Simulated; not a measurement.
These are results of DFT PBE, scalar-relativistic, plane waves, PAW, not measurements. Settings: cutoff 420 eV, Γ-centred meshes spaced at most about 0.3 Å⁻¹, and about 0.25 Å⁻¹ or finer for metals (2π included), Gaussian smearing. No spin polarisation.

Temperature and zero-point effects are left out.

Two forms of InGa3N4 were relaxed alike.

A. Space group Pm-3m (No. 221), cubic, a = 4.409 Å. Around In lie 6 N at 2.20 Å; around Ga lie 6 N at 2.20 Å; N on a site of symmetry 4/mmm has 2 In at 2.20 Å and 4 Ga at 2.20 Å; N on a site of symmetry m-3m has 6 Ga at 2.20 Å.

B. Space group Pmmm (No. 47), orthorhombic, a = 3.090 Å, b = 4.421 Å, c = 6.221 Å. In has 6 N at 2.21–2.29 Å; Ga on a site of symmetry mmm is surrounded by 6 N at 2.10–2.21 Å; Ga on a site of symmetry mm2 has 6 N at 2.15–2.24 Å; N on a site of symmetry mmm has 6 Ga at 2.15–2.21 Å; N on a site of symmetry mm2 is surrounded by 4 Ga at 2.10–2.21 Å and 2 In at 2.29 Å; 1 more site not described.

Question: Which placement of the atoms is lower in energy, and by how much?

Answer: B is lower, by 37 meV/atom. The two share one framework of sites and differ in which element sits where. A has In and Ga ordered on rock salt sites, space group Pm-3m (No. 221), 10.7 Å³/atom and no gap on its mesh; B has In and Ga ordered on rock salt sites, space group Pmmm (No. 47), 10.6 Å³/atom and no gap. Counting N atoms around Ga and In (those within 1.25 times the shortest such distance or 1.15 times the sum of covalent radii), A and B both have In 6, Ga 6. Even the lower one lies +0.17 eV/atom against the reference forms of the elements (uncorrected), so neither is stable at this level. Both come from invented guesses. The lowest form computed isn't among them: it has In and Ga ordered on zinc blende sites, space group P-43m (No. 215), 12.8 Å³/atom and lies 0.42 eV/atom below the best shown.

The zero gap of Pm-3m, Pmmm may come from the functional, which often closes small gaps. Cells relaxed within their symmetry can be saddle points.
